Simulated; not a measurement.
All numbers below come from an electronic-structure code, DFT PBE, scalar-relativistic, plane waves, PAW. Settings: cutoff 420 eV, Γ-centred meshes spaced at most about 0.3 Å⁻¹, and about 0.25 Å⁻¹ or finer for metals (2π included), Gaussian smearing. No spin polarisation in the final relaxations.

Temperature and zero-point effects are left out. All come from trial cells, and lower structures may exist.

Question: These unrelaxed guesses for GaSb2Te2 are each relaxed within their symmetry. Order them by the energy at which they end, lowest first.
A.

Space group Pn-3m:1 (No. 224). a = 5.723 Å, b = 5.723 Å, c = 5.723 Å, α = 90.00°, β = 90.00°, γ = 90.00°
| atom | site | symmetry | x | y | z |
| --- | --- | --- | --- | --- | --- |
| Ga | 2a | -43m | 0.0000 | 0.0000 | 0.0000 |
| Sb | 4c | .-3m | 0.7500 | 0.7500 | 0.7500 |
| Te | 4b | .-3m | 0.2500 | 0.2500 | 0.2500 |

B.

Space group P6/mmm (No. 191). a = 4.646 Å, b = 4.646 Å, c = 9.389 Å, α = 90.00°, β = 90.00°, γ = 120.00°
```
atom  site  symmetry       x       y       z
  Ga    1b     6/mmm  0.0000  0.0000  0.5000
  Sb    2d      -6m2  0.3333  0.6667  0.5000
  Te    2c      -6m2  0.3333  0.6667  0.0000
```

C.

Space group P6/mmm (No. 191). a = 4.956 Å, b = 4.956 Å, c = 7.211 Å, α = 90.00°, β = 90.00°, γ = 120.00°
```tsv
atom	site	symmetry	x	y	z
Ga	1b	6/mmm	0.0000	0.0000	0.5000
Sb	2e	6mm	0.0000	0.0000	0.1725
Te	2d	-6m2	0.3333	0.6667	0.5000
```

Answer: A (ends in Pn-3m, 0 meV/atom), B (ends in P6/mmm, 10 meV/atom), C (ends in P6/mmm, 0.31 eV/atom). Even the lowest end lies +0.21 eV/atom against the elements.

For metals, differences of a few meV/atom aren't resolved. Spin–orbit coupling, which can matter for Sb and Te, is left out. In P6/mmm at 33.4 Å³/atom, P6/mmm at 43.0 Å³/atom an odd number of electrons in the primitive cell allows no gap without spin; a larger cell or a magnetic state could open one. A magnetic state wasn't ruled out in cells without spin, among them P6/mmm at 33.4 Å³/atom, P6/mmm at 43.0 Å³/atom. Cells relaxed within their symmetry can be saddle points. Some candidate types were left out of the draw beforehand, so a known form may be missing.

Cost: 3 of the runs behind this (PBE cell relaxation; inputs of 5 to 10 atoms) needed 3.6 to 5.7 min of wall time each, on one thread of Intel Xeon at 2.5 GHz (Skylake/Cascade Lake). Launch command: `dft run input.yaml --threads 1 --pin off --max-ram 2560MiB --backend cpu --events-out ev --progress --plain --runs-dir out`. The hosts were shared, and the program was a development build.
